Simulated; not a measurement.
Theory: DFT PBE, scalar-relativistic, plane waves, PAW. Several structures of Ti2As2Se from a search were relaxed, and the powder pattern of one of them was computed from 10° to 70° in 2θ (λ = 1.5406 Å).

Cu Kα1 powder pattern (kinematic, no thermal factors).
| 2θ (°) | relative intensity |
| --- | --- |
| 17.70 | 2 |
| 25.13 | 1 |
| 28.15 | 6 |
| 31.40 | 34 |
| 35.84 | 8 |
| 36.27 | 7 |
| 38.50 | 100 |
| 40.24 | 58 |
| 44.63 | 8 |
| 46.18 | 4 |
| 48.37 | 3 |
| 51.58 | 5 |
| 52.87 | 15 |
| 53.61 | 11 |
| 54.97 | 3 |
| 58.22 | 6 |
| 58.51 | 11 |
| 60.09 | 5 |
| 60.97 | 2 |
| 61.64 | 4 |
| 64.68 | 4 |
| 65.52 | 3 |
| 67.37 | 3 |
| 68.47 | 23 |

Task: Which structure gives it?
A.

Space group P3m1 (No. 156). a = 3.581 Å, b = 3.581 Å, c = 9.292 Å, α = 90.00°, β = 90.00°, γ = 120.00°
| atom | site | symmetry | x | y | z |
| --- | --- | --- | --- | --- | --- |
| Ti | 1c | 3m. | 0.6667 | 0.3333 | 0.6280 |
| Ti | 1b | 3m. | 0.3333 | 0.6667 | 0.9735 |
| As | 1a | 3m. | 0.0000 | 0.0000 | 0.8026 |
| As | 1c | 3m. | 0.6667 | 0.3333 | 0.1328 |
| Se | 1a | 3m. | 0.0000 | 0.0000 | 0.4631 |

B.

Space group R-3m:H (No. 166). a = 3.569 Å, b = 3.569 Å, c = 26.811 Å, α = 90.00°, β = 90.00°, γ = 120.00°
```
atom  site  symmetry       x       y       z
  Ti    6c        3m  0.6667  0.3333  0.7300
  As    6c        3m  0.3333  0.6667  0.8816
  Se    3a       -3m  0.0000  0.0000  0.0000
```

C.

Space group P4/mbm (No. 127). a = 7.082 Å, b = 7.082 Å, c = 3.461 Å, α = 90.00°, β = 90.00°, γ = 90.00°
```
atom  site  symmetry       x       y       z
  Ti    4g      m.2m  0.1566  0.6566  0.0000
  As    4h      m.2m  0.3642  0.8642  0.5000
  Se    2a     4/m.. 0.5000  0.5000  0.0000
```

Result: C. Its strongest line, at 2θ = 38.50°, has d = λ/(2 sin θ) = 2.336 Å and is the (2 1 1) reflection of the conventional P4/mbm cell with a = 7.082 Å, c = 3.461 Å. The others have their strongest lines at 33.4° (R-3m); 34.8° (P3m1). In energy it is the lowest of those shown.

These are computed cells and needn't be stable.

Timing: 3 of the runs behind this (PBE cell relaxation; inputs of 5 to 10 atoms) took 2.2 to 5.4 min of wall time each, on one thread of Arm Neoverse V1. Launch command: `dft run input.yaml --threads 1 --pin off --max-ram 2560MiB --backend cpu --events-out ev --progress --plain --runs-dir out`. The hosts were shared, so the times are rough. The program was a development build.
